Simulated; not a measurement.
119Sn Mössbauer parameters in Ta2Sn2O7

Cell: a COD entry, ions relaxed with PBE at fixed cell.

```
CELL_PARAMETERS angstrom
0.00000 5.23500 5.23500
5.23500 0.00000 5.23500
5.23500 5.23500 0.00000
ATOMIC_POSITIONS crystal
Ta 0.12500 0.12500 0.12500
Ta 0.62500 0.12500 0.12500
Ta 0.12500 0.12500 0.62500
Ta 0.12500 0.62500 0.12500
Sn 0.62500 0.62500 0.62500
Sn 0.12500 0.62500 0.62500
Sn 0.62500 0.62500 0.12500
Sn 0.62500 0.12500 0.62500
O 0.50000 0.50000 0.50000
O 0.75000 0.75000 0.75000
O 0.80876 0.19124 0.19124
O 0.44124 0.05876 0.44124
O 0.19124 0.80876 0.80876
O 0.05876 0.44124 0.05876
O 0.19124 0.80876 0.19124
O 0.44124 0.44124 0.05876
O 0.80876 0.19124 0.80876
O 0.05876 0.05876 0.44124
O 0.44124 0.05876 0.05876
O 0.19124 0.19124 0.80876
O 0.05876 0.44124 0.44124
O 0.80876 0.80876 0.19124
```

Sites (sets of like atoms) are named by element and the number of their first atom in this list.

The numbers come from a DFT calculation (r2SCAN, plane waves and PAW, scalar-relativistic, 500 eV cutoff, Γ-centred 4×4×4 k-points, Fermi–Dirac smearing 0.01 eV).

Isomer shifts (against SnO₂) follow from the electron density at the nucleus, δ = α(ρ − ρ₀), with α = 0.093 mm s⁻¹ a₀³ and ρ₀ = 183072.84 a₀⁻³ from a line fitted to 8 measured compounds at this level of theory (rms miss 0.14 mm/s). ΔE_Q = ½eQV_zz(1 + η²/3)^½ with Q = -0.132 b for the 23.9 keV state.

Question: What would the 119Sn spectrum's parameters be?

Answer: 

| site | atoms | first shell | ρ − ρ₀ (a₀⁻³) | δ (mm/s) | ΔE_Q (mm/s) | η |
| --- | --- | --- | --- | --- | --- | --- |
| Sn | 5, 6, 7, 8 | 8 O at 2.27–2.67 Å | 46.7 | 4.33 | 2.07 | 0.00 |



At this cell the r2SCAN pressure is 7 GPa, so with r2SCAN the cell would grow if it were relaxed. Without spin–orbit coupling (the program notes it for Sn) the gradients can shift by some per cent, and by up to a factor of two, as the program warns. With these PAW files V_zz is typically within 2 to 3 % of all-electron values, but misses above 10 % occur on Sn. Shifts outside the range of the fitted compounds (-0.5 to 3.2 mm/s for Sn) are extrapolations.

Time and hardware: the run behind this (22 atoms in its input) needed 32 s of wall time on 4 threads of Arm Neoverse N1, with a peak memory of 1.9 GiB. Launch command: `dft run input.yaml --threads 4 --pin off --max-ram 8192MiB --backend cpu --events-out ev --progress --plain --runs-dir out`. The host was shared with other jobs. The program was a development build.
